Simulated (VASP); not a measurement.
**ZnSnP2 (distorted II-IV-V2 ordering on zincblende lattice), PBEsol single-point calculation: the unnamed code's output and VASP's**

```
CELL_PARAMETERS angstrom
2.09870 1.17550 6.53520
-1.95660 1.19650 6.48800
0.08920 -2.34470 6.50680
ATOMIC_POSITIONS crystal
Zn 0.00640 0.00610 0.01820
Sn 0.49530 0.47420 0.50560
P 0.36740 0.37180 0.35530
P 0.88600 0.87130 0.88470
```

The unnamed code printed

```
SCF 1 converged in 8 iterations: F = -10711.200735 eV  dr2 = 2.23e-8
  greatest PAW one-centre occupation: 0.992 electrons in one spin orbital (limit 2), on the Sn atom at site 1 (counted from 0), in its partial waves of l = 2
SCF converged after 8 iterations
Free energy (F): -10711.200735 eV
Harris-Foulkes:  -10711.200735 eV  (|F-HF|=5.17e-9)
Internal energy: -10711.200286 eV  (E = F + TS)
E sigma→0 (E₀):  -10711.200510 eV
Entropy (-TS):   -0.000449 eV (-0.112 meV/atom)
Fermi energy:    7.111653 eV
--- Per-component energies (eV) ---
  E_band       = -115.534774
  E_kinetic    = 455.951161
  E_local      = -3239.935315  (includes V_loc(G=0)·N_el)
  E_nonlocal   = 651.163503
  E_hartree    = 1526.151474
  E_xc         = -635.018966
  E_vxc        = -268.525998  (∫ρ·V_xc dr)
  E_paw        = -6964.651534  (= ΣΔE_a)
  E_vpaw       = -766.487512  (= ΣTr[D̂ρ^β])
  E_aug_tail   = -0.000350  (compensation charges beyond the density's cutoff)
  E_ewald      = -2506.034645
  E_core_change = 1.174387  (= ΣΔE_core)
  E_smearing   = -0.000449  (= −TS)
  E_closure    = -0.000000  (closes the sum)
  Σ components = -10711.200735   (vs F -10711.200735, Δ=0.00e0)
--- Forces (eV/Å), atoms counted from 1 ---
  atom   1  Zn     0.04341943     0.37341047    -0.19405947
  atom   2  Sn     0.06761252     0.29612199    -0.09201989
  atom   3  P      0.01122711    -0.41405666     0.03026601
  atom   4  P     -0.12225694    -0.25547754     0.25582667
  max |Σ_I F_I| component: 1.33e-5 eV/Å
--- Stress (GPa, compression-positive) ---
       -2.022244       0.787177      -1.053807
        0.787177      -4.135765      -0.549053
       -1.053807      -0.549053      -1.699481
  P = ⅓ Tr σ = -2.6192 GPa (-26.192 kbar)
--- Band table (eV; the first three rows and the last of 112) ---
  k-point 0: bands = ["-14.8285", "-14.8231", "-14.8114", "-14.7579", "-14.7528", "-5.4796", "-3.4086", "0.1503", "0.1683", "0.3390", "0.4131", "0.4384", "0.4570", "5.1627", "5.3485", "6.5589", "6.8342", "7.0339", "7.1788", "8.6605", "9.5671", "9.8262", "10.6393"]
  k-point 1: bands = ["-14.8307", "-14.8189", "-14.8058", "-14.7592", "-14.7545", "-5.2121", "-3.2866", "0.1376", "0.1875", "0.3063", "0.4209", "0.4347", "0.6558", "3.7096", "4.8341", "5.3866", "6.1849", "6.5119", "8.0921", "9.5189", "9.9118", "10.5408", "11.0099"]
  k-point 2: bands = ["-14.8386", "-14.8070", "-14.7959", "-14.7633", "-14.7555", "-4.4776", "-3.1043", "-0.0450", "0.2580", "0.3330", "0.4025", "0.4389", "0.7220", "2.7253", "3.5014", "4.3196", "4.9827", "5.7747", "8.2370", "9.9013", "10.1520", "11.6027", "11.7731"]
  k-point 111: bands = ["-14.8285", "-14.8231", "-14.8112", "-14.7579", "-14.7528", "-5.2432", "-3.9792", "-0.0235", "0.1499", "0.1819", "0.4356", "0.4502", "2.6676", "3.5574", "5.2819", "5.4513", "6.6546", "6.8454", "7.5098", "9.1143", "10.0429", "10.2912", "11.2527"]
```

Datasets and cutoffs are each program's own. VASP's cell holds 36 valence electrons and the unnamed code's 36. The unnamed code's stress includes a Pulay correction; VASP's doesn't.

What does VASP give for the same cell and level of theory?

gap between bands v and c on the k mesh 0.04 eV; least direct gap on the k mesh 0.14 eV; pressure -2.6 GPa; largest force 0.42 eV/Å.

From OUTCAR

```
k-points           NKPTS =    112   k-points in BZ     NKDIM =    112   number of bands    NBANDS=     26

   NELECT =      36.0000    total number of electrons

   dimension x,y,z NGX =    54 NGY =   54 NGZ =   54
   dimension x,y,z NGXF=   108 NGYF=  108 NGZF=  108

  energy-cutoff  :      520.00
  volume of cell :       93.19
      direct lattice vectors                 reciprocal lattice vectors
     2.098700000  1.175500000  6.535200000     0.246770832  0.142818167  0.048081053
    -1.956600000  1.196500000  6.488000000    -0.246492137  0.140274541  0.053926479
     0.089200000 -2.344700000  6.506800000    -0.002067953 -0.283310768  0.051623794

 k-points in reciprocal lattice and weights: KPOINTS created by Atomic Simulation Env
   0.00000000  0.00000000  0.00000000       0.005
   0.16666667  0.00000000 -0.00000000       0.009
   0.33333333  0.00000000 -0.00000000       0.009
   0.50000000 -0.00000000 -0.00000000       0.005
   0.00000000  0.16666667 -0.00000000       0.009
   0.16666667  0.16666667 -0.00000000       0.009
   0.33333333  0.16666667  0.00000000       0.009
   0.50000000  0.16666667 -0.00000000       0.009
   ...

 E-fermi :   4.5923

 k-point     1 :       0.0000    0.0000    0.0000
  band No.  band energies     occupation
      1     -17.3234      2.00000
      2     -17.3182      2.00000
      3     -17.3012      2.00000
      4     -17.2498      2.00000
      5     -17.2441      2.00000
      6      -8.0001      2.00000
      7      -5.9255      2.00000
      8      -2.3831      2.00000
      9      -2.3647      2.00000
     10      -2.1869      2.00000
     11      -2.1199      2.00000
     12      -2.0970      2.00000
     13      -2.0777      2.00000
     14       2.6419      2.00000
     15       2.8271      2.00000
     16       4.0357      2.00000
     17       4.3178      2.00000
     18       4.5152      1.95859
     19       4.6585      0.07026
     20       6.1468      0.00000
     21       7.0499      0.00000
     22       7.3102      0.00000
     23       8.1276      0.00000
     24       9.3055      0.00000
     25       9.6076      0.00000
     26      11.1348      0.00000

 k-point     2 :       0.1667    0.0000   -0.0000
  band No.  band energies     occupation
      1     -17.3275      2.00000
      2     -17.3113      2.00000
      3     -17.2958      2.00000
      4     -17.2510      2.00000
      5     -17.2464      2.00000
      6      -7.7228      2.00000
      7      -5.7842      2.00000
      8      -2.3882      2.00000
      9      -2.3243      2.00000
     10      -2.2500      2.00000
     11      -2.1183      2.00000
     12      -2.0924      2.00000
     13      -1.9023      2.00000
     14       1.0900      2.00000
     15       2.4060      2.00000
     16       2.7736      2.00000
     17       3.6930      2.00000
     18       4.0430      2.00000
     19       5.5731      0.00000
     20       7.0465      0.00000
     21       7.4267      0.00000
     22       7.8779      0.00000
     23       8.5301      0.00000
     24       9.4623      0.00000
     25      10.2102      0.00000
     26      11.6761      0.00000

 k-point     3 :       0.3333    0.0000   -0.0000
  band No.  band energies     occupation
      1     -17.3360      2.00000
      2     -17.2974      2.00000
      3     -17.2859      2.00000
      4     -17.2547      2.00000
      5     -17.2482      2.00000
      6      -6.9528      2.00000
      7      -5.5578      2.00000
      8      -2.5678      2.00000
      9      -2.2792      2.00000
     10      -2.2277      2.00000
     11      -2.1661      2.00000
     12      -2.0912      2.00000
     13      -1.8808      2.00000
     14       0.1663      2.00000
     15       0.8814      2.00000
     16       1.8134      2.00000
     17       2.4772      2.00000
     18       3.2576      2.00000
     19       5.7381      0.00000
     20       7.4314      0.00000
     21       7.6573      0.00000
     22       9.0076      0.00000
     23       9.3140      0.00000
     24      10.1790      0.00000
     25      11.3352      0.00000
     26      11.8017      0.00000

 ...

  Total       -1.1478094     -2.3774694     -0.9805703      0.4584818     -0.3178129     -0.6140784
  in kB      -19.7327622    -40.8726750    -16.8576439      7.8820682     -5.4637352    -10.5570343
  external PRESSURE =     -25.8210270 kB  Pullay stress =       0.0000000 kB

 POSITION                                       TOTAL-FORCE (eV/Angst)
 -----------------------------------------------------------------------------------
      0.00312     -0.02785      0.19983         0.043927      0.376844     -0.183792
      0.15677     -0.03587      9.60333         0.065824      0.294492     -0.105167
      0.07529      0.04367      7.12514         0.011159     -0.418054      0.044406
      0.23358      0.00965     17.19975        -0.120910     -0.253282      0.244553
 -----------------------------------------------------------------------------------
    total drift:                               -0.000293      0.000045      0.000587

  FREE ENERGIE OF THE ION-ELECTRON SYSTEM (eV)
  ---------------------------------------------------
  free  energy   TOTEN  =       -17.7901816427 eV

  energy  without entropy=      -17.7897396372  energy(sigma->0) =      -17.78996064
```

Time and hardware: the PBEsol single point behind this (4 atoms in its input) took 14 min on one MPI rank of Intel Xeon Platinum 8488C. The command was `mpirun -np 1 vasp_std`. The host was shared, so the time is rough.
